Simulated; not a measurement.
## NiBi in the NiAs-type structure

Level of theory: DFT, PBE, scalar-relativistic, collinear spin; plane waves to 420 eV with PAW datasets, 10×10×6 k-mesh, Gaussian smearing of 0.05 eV. The datasets are the program's generated set soft_2.

```
Ni Bi
1.0
     4.18171    0.00000    0.00000
    -2.09086    3.62147    0.00000
     0.00000    0.00000    5.24668
Ni Bi
2 2
Direct
  0.00000 0.00000 0.00000
  0.00000 0.00000 0.50000
  0.33333 0.66667 0.25000
  0.66667 0.33333 0.75000
```

The cell came from substitution into a structure type; no database entry of this phase was matched, which doesn't show that none exists.

Magnetic state: non-magnetic, site spin moments none.

The run above is the reference. The same cell was run again with other input settings; several of them aren't fit for production, so the rows show the settings' effect and aren't properties of the material.

```tsv
keys changed	outcome	ΔE (meV/atom)	P (GPa)	gap on the mesh (eV)	cell moment (μB)	largest force component (eV/Å)	SCF iterations	rough core-seconds	new warnings
none (reference)	converged	0.0	0.0	metal	0.00	0.000	–	–	–
scf.mixing.algorithm: "anderson"; scf.mixing.beta: 0.2; scf.mixing.ndim: 16; scf.mixing.preconditioner: "none"; scf.lower_state_search: "light"	converged	0.0	0.0	metal	0.00	0.000	18	50	–
scf.eigensolver.kind: "davidson"	converged	0.0	0.0	metal	0.00	0.000	15	60	–
```

These changes also left energy (to 0.1 meV/atom), pressure, gap, moment and forces as in the reference: scf.initial_density.chi_scale: 0.1 | basis.ecutrho_ratio: 4 → 6; scf.n_extra_bands: 1.

ΔE is the energy with the smearing extrapolated to zero. It is left out where the change alters the Hamiltonian or the spin treatment. The varied runs start from atomic densities (corrected by the program's trained start where that serves), with the default search for lower states unless a row changes it.

(1) What happens with these changes: hamiltonian.xc: "pbe" → "pbesol"?

(2) What happens with these changes: basis.ecutwfc: 420 → "40.4 Ry"?

Answers:

(1) outcome converged, P (GPa) -5.0, gap on the mesh (eV) metal, cell moment (μB) 0.00, largest force component (eV/Å) 0.000, SCF iterations 13, rough core-seconds 40.

(2) outcome converged, ΔE (meV/atom) -1.8, P (GPa) 0.0, gap on the mesh (eV) metal, cell moment (μB) 0.00, largest force component (eV/Å) 0.000, SCF iterations 14, rough core-seconds 70.

Changing scf.eigensolver.kind only steers the path to self-consistency, so the energy stays within 0.5 meV/atom.

Changing scf.initial_density.chi_scale only steers the path to self-consistency, so the energy stays within 0.5 meV/atom.

3 further runs (cut off, refused for memory, with changed atoms or starts, or in doubt) are left out.

Of the reference: Scalar-relativistic only: spin–orbit splittings of the heavy atoms' levels are missing.

Hardware used for the timed runs behind this: 2 threads of Arm Neoverse V1. The hosts were shared, and the program was a development build.
